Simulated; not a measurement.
# Au at a changed volume — 197Au nuclear quadrupole resonance

Cell: a structure deposited in the COD, relaxed with PBE at fixed cell and then changed (volume scaled by 0.94, ions relaxed).

```yaml
crystal:
  lattice:
    - [2.84080, 0.00000, 0.00000]
    - [-1.42040, 2.46020, 0.00000]
    - [0.00000, 0.00000, 4.78038]
  atoms:
    - { symbol: Au, position: [0.33333, 0.66667, 0.75000] }
    - { symbol: Au, position: [0.66667, 0.33333, 0.25000] }
```

Atom numbers follow the list; atoms alike are taken as one site, whose name carries the number of the first.

Level of theory: DFT, PBE, plane waves and PAW, scalar-relativistic, 420 eV cutoff, Γ-centred 18×18×10 k-points, Fermi–Dirac smearing 0.05 eV.

197Au: I = 3/2, Q = 547.0 mb (year-2017 value). Static lattice, zero field.

Q: Predict the zero-field 197Au lines of each site.

A: For I = 3/2 there is one line, ν = (|C_Q|/2)(1 + η²/3)^½.

```json
{"site": "Au", "atoms": "1, 2", "V_zz (10²¹ V/m²)": "1.71", "C_Q (MHz)": "22.6", "η": "0.00", "line frequencies (MHz)": "11.3"}
```

An axis of threefold or higher order runs through Au, so V_zz lies along it and η is zero.

With no gap above 0.1 eV, as in a metal, the gradients can converge slowly in k. Spin–orbit coupling is left out, which by the program's warning shifts gradients at and beside heavy atoms such as Au by some per cent, and by up to a factor of two. At this changed cell the PBE pressure is 13 GPa.

Time and hardware: the run behind this (2 atoms in its input) needed 12 s of wall time on one thread of Arm Neoverse V1, with a peak memory of 0.47 GiB. The command was `dft run input.yaml --threads 1 --pin off --max-ram 3072MiB --backend cpu --events-out ev --progress --plain --runs-dir out`. The host was shared, and the program was a development build.
